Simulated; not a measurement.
Structure optimisation: mercury, bcc

All numbers below come from DFT, LDA (PW92), plane waves (420 eV) with PAW, scalar-relativistic. The PAW files were generated under PBE, with cores re-solved for the functional.

k-point mesh 12×12×12, Fermi-Dirac smearing 0.1 eV, no spin polarisation. Cell and atoms relax.

Starting structure:

```cif
data_structure
_symmetry_space_group_name_H-M 'P 1'
_symmetry_Int_Tables_number 1
_cell_length_a 3.1063
_cell_length_b 3.1063
_cell_length_c 3.1063
_cell_angle_alpha 109.471
_cell_angle_beta 109.471
_cell_angle_gamma 109.471
_cell_volume 23.07
loop_
_atom_site_label
_atom_site_type_symbol
_atom_site_fract_x
_atom_site_fract_y
_atom_site_fract_z
_atom_site_occupancy
Hg1 Hg 0.00000 0.00000 0.00000 1
```

Q: What cell does the relaxation end in?

A: Im-3m with a = 3.554 Å; 22.45 Å³ per atom against 23.07 at the start (-2.7 %).

Q: How much energy does the relaxation gain?

A: 2.5 meV per atom.

The run behind this took 3.2 s of wall time on 2 threads of Arm Neoverse V2. The host was shared, and the program was a development build.
